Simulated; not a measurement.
# Relaxation path: diamond C (111), 6 layers

DFT, PBEsol, PAW with the program's default frozen-core files, scalar-relativistic; a Γ-centred 12×12×1 k mesh, Fermi–Dirac smearing of 0.02 eV, no spin polarisation. The run relaxes the atoms in the fixed cell.

Command: `dft run input.yaml --threads 2 --pin off --max-ram 4096MiB --backend cpu --events-out ev --progress --plain --runs-dir out` It took 69 s on 2 threads of Arm Neoverse N1, with other jobs on the host, peak memory 0.33 GiB.

```yaml
crystal:
  lattice:
    - [2.5129241671, 0.0, 0.0]
    - [-1.2564620836, 2.1762561665, 0.0]
    - [0.0, 0.0, 20.6165]
  atoms:
    - { symbol: C, position: [0.0, 0.0, 0.3880378222] }
    - { symbol: C, position: [0.333333334, 0.666666666, 0.4129183057] }
    - { symbol: C, position: [0.333333334, 0.666666666, 0.4875597576] }
    - { symbol: C, position: [0.666666667, 0.333333333, 0.5124402418] }
    - { symbol: C, position: [0.666666667, 0.333333333, 0.5870816937] }
    - { symbol: C, position: [0.0, 0.0, 0.6119621778] }
kpoints:
  mp_grid: { grid: [12, 12, 1] }
scf:
  occupations: { method: fermi_dirac, width: 0.02 }
hamiltonian:
  xc: pbesol
  pseudopotentials: { kind: paw }
output:
  forces: true
  stress: true
  eigenvalues: true
relax:
  f_tol: 0.01
  max_steps: 40
efield:
  axis: 3
  amplitude: 0
  dipole_correction: true
```

Each step lists its free energy a cell above the last geometry, and Cartesian positions (Å) with forces (eV/Å).

The first step:

```
step 1  dF = 4702.45 meV
  C 0.0000 0.0000 8.0000   0.0000 0.0000 3.7514
  C 0.0000 1.4508 8.5129   0.0000 0.0000 -4.9746
  C 0.0000 1.4508 10.0518   0.0000 0.0000 1.8295
  C 1.2565 0.7254 10.5647   0.0000 0.0000 -1.8296
  C 1.2565 0.7254 12.1036   0.0000 0.0000 4.9747
  C 0.0000 0.0000 12.6165   0.0000 0.0000 -3.7515
```

The PAW files were made under PBE. Real surfaces of this kind reconstruct, which a 1×1 cell forbids.

Q: Where does the relaxation end, and by which steps?

A: After 14 geometries, with a shortest distance of 1.451 Å. The further steps:
```
step 2  dF = 4010.45 meV
  C 0.0000 0.0000 8.0975   0.0000 0.0000 1.1198
  C 0.0000 1.4508 8.4887   0.0000 0.0000 -2.8454
  C 0.0000 1.4508 10.0608   0.0000 0.0000 1.8381
  C 1.2565 0.7254 10.5557   0.0000 0.0000 -1.8381
  C 1.2565 0.7254 12.1278   0.0000 0.0000 2.8454
  C 0.0000 0.0000 12.5190   0.0000 0.0000 -1.1198
step 3  dF = 3411.29 meV
  C 0.0000 0.0000 8.0377   0.0000 0.0000 0.3026
  C 0.0000 1.4508 8.3213   0.0000 0.0000 -1.3439
  C 0.0000 1.4508 10.0708   0.0000 0.0000 2.8632
  C 1.2565 0.7254 10.5457   0.0000 0.0000 -2.8632
  C 1.2565 0.7254 12.2952   0.0000 0.0000 1.3439
  C 0.0000 0.0000 12.5788   0.0000 0.0000 -0.3026
step 4  dF = 2345.48 meV
  C 0.0000 0.0000 7.9877   0.0000 0.0000 -0.4361
  C 0.0000 1.4508 8.1251   0.0000 0.0000 -1.5756
  C 0.0000 1.4508 10.1528   0.0000 0.0000 2.7971
  C 1.2565 0.7254 10.4637   0.0000 0.0000 -2.7970
  C 1.2565 0.7254 12.4914   0.0000 0.0000 1.5756
  C 0.0000 0.0000 12.6288   0.0000 0.0000 0.4362
step 5  dF = 1466.69 meV
  C 0.0000 0.0000 7.9257   0.0000 0.0000 -1.4760
  C 0.0000 1.4508 7.9324   0.0000 0.0000 -0.5130
  C 0.0000 1.4508 10.2131   0.0000 0.0000 2.3449
  C 1.2565 0.7254 10.4034   0.0000 0.0000 -2.3450
  C 1.2565 0.7254 12.6841   0.0000 0.0000 0.5131
  C 0.0000 0.0000 12.6908   0.0000 0.0000 1.4760
step 6  dF = 662.62 meV
  C 0.0000 0.0000 7.7322   0.0000 0.0000 -0.7763
  C 0.0000 1.4508 7.7326   0.0000 0.0000 -0.3976
  C 0.0000 1.4508 10.2739   0.0000 0.0000 0.8056
  C 1.2565 0.7254 10.3423   0.0000 0.0000 -0.8029
  C 1.2565 0.7254 12.8841   0.0000 0.0000 0.3976
  C 0.0000 0.0000 12.8845   0.0000 0.0000 0.7754
step 7  dF = 300.09 meV
  C 0.0000 0.0000 7.5392   0.0000 0.0000 -0.4153
  C 0.0000 1.4508 7.5378   0.0000 0.0000 -0.2218
  C 0.0000 1.4508 10.3134   0.0000 0.0000 -0.2980
  C 1.2565 0.7254 10.3044   0.0000 0.0000 0.2944
  C 1.2565 0.7254 13.0781   0.0000 0.0000 0.2235
  C 0.0000 0.0000 13.0767   0.0000 0.0000 0.4178
step 8  dF = 117.49 meV
  C 0.0000 0.0000 7.3394   0.0000 0.0000 -0.1864
  C 0.0000 1.4508 7.3396   0.0000 0.0000 -0.1137
  C 0.0000 1.4508 10.3092   0.0000 0.0000 -0.0970
  C 1.2565 0.7254 10.3082   0.0000 0.0000 0.0954
  C 1.2565 0.7254 13.2765   0.0000 0.0000 0.1140
  C 0.0000 0.0000 13.2767   0.0000 0.0000 0.1876
step 9  dF = 36.61 meV
  C 0.0000 0.0000 7.1395   0.0000 0.0000 -0.0625
  C 0.0000 1.4508 7.1408   0.0000 0.0000 -0.0603
  C 0.0000 1.4508 10.3077   0.0000 0.0000 -0.0180
  C 1.2565 0.7254 10.3094   0.0000 0.0000 0.0175
  C 1.2565 0.7254 13.4754   0.0000 0.0000 0.0604
  C 0.0000 0.0000 13.4767   0.0000 0.0000 0.0629
step 10  dF = 10.42 meV
  C 0.0000 0.0000 6.9819   0.0000 0.0000 -0.0267
  C 0.0000 1.4508 6.9827   0.0000 0.0000 -0.0235
  C 0.0000 1.4508 10.3076   0.0000 0.0000 -0.0009
  C 1.2565 0.7254 10.3094   0.0000 0.0000 0.0006
  C 1.2565 0.7254 13.6335   0.0000 0.0000 0.0237
  C 0.0000 0.0000 13.6344   0.0000 0.0000 0.0268
step 11  dF = 3.16 meV
  C 0.0000 0.0000 6.8810   0.0000 0.0000 -0.0116
  C 0.0000 1.4508 6.8817   0.0000 0.0000 -0.0117
  C 0.0000 1.4508 10.3076   0.0000 0.0000 0.0007
  C 1.2565 0.7254 10.3091   0.0000 0.0000 -0.0008
  C 1.2565 0.7254 13.7347   0.0000 0.0000 0.0118
  C 0.0000 0.0000 13.7355   0.0000 0.0000 0.0117
step 12  dF = 0.50 meV
  C 0.0000 0.0000 6.7932   0.0000 0.0000 -0.0056
  C 0.0000 1.4508 6.7937   0.0000 0.0000 -0.0023
  C 0.0000 1.4508 10.3083   0.0000 0.0000 -0.0028
  C 1.2565 0.7254 10.3094   0.0000 0.0000 0.0026
  C 1.2565 0.7254 13.8222   0.0000 0.0000 0.0024
  C 0.0000 0.0000 13.8227   0.0000 0.0000 0.0058
step 13  dF = 0.04 meV
  C 0.0000 0.0000 6.7481   0.0000 0.0000 -0.0002
  C 0.0000 1.4508 6.7487   0.0000 0.0000 -0.0021
  C 0.0000 1.4508 10.3068   0.0000 0.0000 0.0012
  C 1.2565 0.7254 10.3080   0.0000 0.0000 -0.0009
  C 1.2565 0.7254 13.8686   0.0000 0.0000 0.0021
  C 0.0000 0.0000 13.8692   0.0000 0.0000 0.0000
step 14  dF = 0.00 meV
  C 0.0000 0.0000 6.7296   0.0000 0.0000 -0.0014
  C 0.0000 1.4508 6.7300   0.0000 0.0000 0.0012
  C 0.0000 1.4508 10.3087   0.0000 0.0000 -0.0019
  C 1.2565 0.7254 10.3096   0.0000 0.0000 0.0016
  C 1.2565 0.7254 13.8856   0.0000 0.0000 -0.0014
  C 0.0000 0.0000 13.8860   0.0000 0.0000 0.0018
```
